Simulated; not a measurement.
Computed with an electronic-structure code, DFT PBE, scalar-relativistic, plane waves, PAW. Settings: cutoff 420 eV, Γ-centred meshes spaced at most about 0.3 Å⁻¹ (2π included), Gaussian smearing. No spin polarisation.

All energies are static (0 K, no zero-point motion).

Question: Which of these relaxed structures of Li₂ZrN₂ is the lowest in energy?
A.

```
Li Zr N
1.0
     3.28629    0.00000    0.00000
    -1.64315    2.84601    0.00000
     0.00000    0.00000    5.46728
Li Zr N
2 1 2
Cartesian
  0.0000 1.8973 2.0897
  1.6431 0.9487 3.3775
  0.0000 0.0000 0.0000
  0.0000 1.8973 4.2499
  1.6431 0.9487 1.2174
```

B.

```
Li Zr N
1.0
     1.59151   -6.03376    0.00000
     1.59151    6.03376    0.00000
     0.00000    0.00000    5.60649
Li Zr N
4 2 4
Direct
  0.58000 0.42000 0.62949
  0.42000 0.58000 0.12949
  0.95946 0.04054 0.84078
  0.04054 0.95946 0.34078
  0.80888 0.19112 0.44821
  0.19112 0.80888 0.94821
  0.57398 0.42602 0.99389
  0.42602 0.57398 0.49389
  0.81529 0.18471 0.07293
  0.18471 0.81529 0.57293
```

Answer: A. The other, B, lies 135 meV/atom higher. Forms: A P-3m1; B Cmc2_1. Counting N atoms around Li and Zr (those within 1.25 times the shortest such distance or 1.15 times the sum of covalent radii; a plus sign parts nearer from farther groups; a slash parts the counts of unlike sites): A has Li 4, Zr 6; B has Li 4/3+2, Zr 5. Origin: A, reached from a Materials Project cell, among other starts; B, invented.

Cells relaxed within their symmetry can be saddle points. Some structure types and database cells were kept out of the candidates from the start, so a known form may be missing.
